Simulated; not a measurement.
input.yaml

```yaml
crystal:
  lattice:
    - [-1.553612726, 1.553612726, 1.553612726]
    - [1.553612726, -1.553612726, 1.553612726]
    - [1.553612726, 1.553612726, -1.553612726]
  atoms:
    - { symbol: P, position: [0.0, 0.0, 0.0] }
hamiltonian:
  xc: rpbe
  pseudopotentials:
    kind: paw
    paw:
      P: "pseudopotentials/P.paw"
basis:
  ecutwfc: 420
  fft_grid_basis: typed
kpoints:
  mp_grid: { grid: [16, 16, 16], shift: [0, 0, 0] }
magnetization:
  spin_polarized: false
scf:
  occupations: { method: fermi_dirac, width: 0.1 }
  lower_state_search: "off"
output:
  stress: true
  write_density: true
  write_potential: true
  elf: true
  volumetric_format: npy
```

Terminal output

```
Engine: dft, aarch64-unknown-linux-gnu
Pseudopotentials: kind: paw
Pseudopotential: P, paw, valence charge 5, recommended cutoff 420 eV (normal) 
Functional definition: RPBE
  parameter kappa = 0.804
  parameter beta = 0.06672455060314922
  exchange = rpbe_x(kappa = kappa, mu = beta*pi^2/3)
  correlation = pbe_c(beta = beta)
Crystal: 1 atoms, lattice volume = 15.000 Å³
Basis set: ecut = 420 eV, 321 PW (Γ)
Bands: 7, of which v1, the nominal top of the filled ones, is band 3 counted from 1 (2 counted from 0)
Symmetry: 48 space group operations
Space group: Im-3m (ITA 229), of the structure as read, at distance tolerance 2.5e-5 Å
k-points: 145 of 4096
Non-local potential: P, projectors of the file, l = 0: 2, l = 1: 2, l = 2: 2
PAW form: soft (Blöchl's): semilocal exchange-correlation on the pseudo side does not see the compensation charge
PAW frozen core: P, regenerated for the run's functional, and the local potential with it (the file was generated under x = pbe(κ = 0.804, μ = 0.2195149727645171), c = pbe(β = 0.06672455060314922))
PAW one-centre angular grid: P, 110 points (default); XC on 64 Gauss nodes
Initial density: superposition of atomic densities (neutral atoms: chi_scale 0, normalization atom), corrected by the library's trained network
Initial wavefunctions: pseudopotential atomic-orbital guess
Functional: x = rpbe, c = pbe(β = 0.06672455060314922)
SCF iter   1: F=—  HF=-758.171864 eV  |F-HF|=—  |Δ(HF+E_count)|=         —  Δρ=3.01e-3  dr2=9.55e-4  ethr=1.77e-3  ⟨swp⟩=6.4  Hψ=9809  notcnv=0
SCF iter   2: F=—  HF=-758.171683 eV  |F-HF|=—  |Δ(HF+E_count)|=   1.82e-4  Δρ=1.39e-3  dr2=1.93e-4  ethr=1.91e-5  ⟨swp⟩=1.7  Hψ=2337  notcnv=0
SCF iter   3: F=—  HF=-758.171661 eV  |F-HF|=—  |Δ(HF+E_count)|=   2.20e-5  Δρ=1.73e-4  dr2=4.37e-6  ethr=3.85e-6  ⟨swp⟩=2.2  Hψ=1362  notcnv=0
SCF iter   4: F=—  HF=-758.171659 eV  |F-HF|=—  |Δ(HF+E_count)|=   1.83e-6  Δρ=3.18e-5  dr2=9.29e-8  ethr=8.75e-8  ⟨swp⟩=2.4  Hψ=1364  notcnv=0
iter 5 did not close the SCF: its close was put off for the readings that it lacked (scf_convergence_deferred on its scf_iter line)
SCF iter   5: F=-758.171659 eV  HF=-758.171659 eV  |F-HF|=1.54e-10  |Δ(HF+E_count)|=  6.22e-10  Δρ=4.81e-6  dr2=2.03e-9  ethr=1.86e-9  ⟨swp⟩=2.0  Hψ=1369  notcnv=0
SCF iter   6: F=-758.171659 eV  HF=-758.171659 eV  |F-HF|=1.14e-12  |Δ(HF+E_count)|=  1.25e-10  Δρ=3.84e-7  dr2=1.29e-11  ethr=4.07e-11  ⟨swp⟩=5.5  Hψ=6041  notcnv=0
SCF 1 converged in 6 iterations: F = -758.171659 eV  dr2 = 1.29e-11
SCF converged after 6 iterations
Free energy (F): -758.171659 eV
Harris-Foulkes:  -758.171659 eV  (|F-HF|=1.14e-12)
Internal energy: -758.154380 eV  (E = F + TS)
E sigma→0 (E₀):  -758.163019 eV
Entropy (-TS):   -0.017279 eV (-17.279 meV/atom)
Fermi energy:    10.629423 eV
--- Per-component energies (eV) ---
  E_band       = 21.921233
  E_kinetic    = 68.463163
  E_local      = -18.499279  (includes V_loc(G=0)·N_el)
  E_nonlocal   = 32.719611
  E_hartree    = 3.142079
  E_xc         = -60.886692
  E_vxc        = -60.051692  (∫ρ·V_xc dr)
  E_paw        = -572.248951  (= ΣΔE_a)
  E_vpaw       = -6.994741  (= ΣTr[D̂ρ^β])
  E_aug_tail   = 0.000004  (compensation charges beyond the density's cutoff)
  E_ewald      = -210.813764
  E_core_change = -0.030550  (= ΣΔE_core)
  E_smearing   = -0.017279  (= −TS)
  E_closure    = 0.000000  (closes the sum)
  Σ components = -758.171659   (vs F -758.171659, Δ=0.00e0)
--- Stress (GPa, compression-positive) ---
       -3.326744       0.000000      -0.000000
       -0.000000      -3.326744       0.000000
        0.000000      -0.000000      -3.326744
  P = ⅓ Tr σ = -3.3267 GPa (-33.267 kbar)
--- Band table (eV; the first three rows and the last of 145) ---
  k-point 0: bands = ["-5.2504", "17.3810", "17.3810", "17.3810", "22.3339", "22.3339", "22.3339"]
  k-point 1: bands = ["-5.1375", "16.6583", "16.9883", "17.3139", "22.0227", "22.4456", "22.9173"]
  k-point 2: bands = ["-4.7996", "14.9256", "16.1499", "17.1214", "21.2816", "22.1827", "24.3250"]
  k-point 144: bands = ["6.1320", "8.1695", "8.1695", "8.1695", "13.2929", "13.2929", "32.9183"]
```

Cost: the RPBE equation of state behind this took 1 s on 2 threads (processor not recorded). The program was a development build.
